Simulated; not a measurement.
All cells below were computed with PBEsol (plane-wave PAW, no spin polarisation, atoms fixed as given).

**Question.** Rank them by formation energy per atom at these unrelaxed geometries, against the elements' usual phases, most negative first.
A.
LiSb2Ru2 (420 eV, 9×9×5 mesh on the cell that ran, as a rule the primitive one, fermi-dirac 0.1 eV)
Space group P-3m1 (No. 164). a = 4.393 Å, b = 4.393 Å, c = 7.227 Å, α = 90.00°, β = 90.00°, γ = 120.00°
| atom | site | symmetry | x | y | z |
| --- | --- | --- | --- | --- | --- |
| Ru | 2d | 3m. | 0.3333 | 0.6667 | 0.6308 |
| Sb | 2d | 3m. | 0.6667 | 0.3333 | 0.7471 |
| Li | 1a | -3m. | 0.0000 | 0.0000 | 0.0000 |
B.
Cu3S4 (420 eV, 8×8×8 mesh on the cell that ran, as a rule the primitive one, fermi-dirac 0.1 eV)
```
Cu S
1.0
     3.48944    0.00000    0.00000
    -1.74472    3.02194    0.00000
    -1.74472    1.00731   11.56442
Cu S
3 4
Direct
  0.50000 0.50000 0.50000
  0.41710 0.58290 0.25130
  0.58290 0.41710 0.74870
  0.28880 0.71120 0.86640
  0.71120 0.28880 0.13360
  0.12700 0.87300 0.38100
  0.87300 0.12700 0.61900
```
C.
Sb2Se3 (420 eV, 7×7×3 mesh on the cell that ran, as a rule the primitive one, fermi-dirac 0.1 eV)
Space group C2/m (No. 12). a = 14.214 Å, b = 3.983 Å, c = 9.786 Å, α = 90.00°, β = 95.14°, γ = 90.00°
```
atom  site  symmetry       x       y       z
  Sb    4i         m  0.1121  0.5000  0.4417
  Sb    4i         m  0.2034  0.0000  0.1413
  Se    4i         m  0.0293  0.0000  0.2871
  Se    4i         m  0.2785  0.5000  0.3398
  Se    4i         m  0.3739  0.0000  0.0353
```

**Answer.** C (-0.24 eV), B (0.11 eV), A (0.26 eV).

Origins: Sb2Se3, a known structure type with other elements, at an estimated volume; LiSb2Ru2, a known structure type with other elements, at an estimated volume; Cu3S4, a known structure type with other elements, at an estimated volume. Caveats for one or more cells: no spin-orbit coupling, which can shift this gap by tenths of an eV; many states at the Fermi level without spin polarisation, so a magnetic state may lie lower.

Timing: 3 timed runs behind this (inputs of 5 to 10 atoms) needed 60 s to 2.6 min of wall time each, on one thread (processor not recorded). The program was a development build.
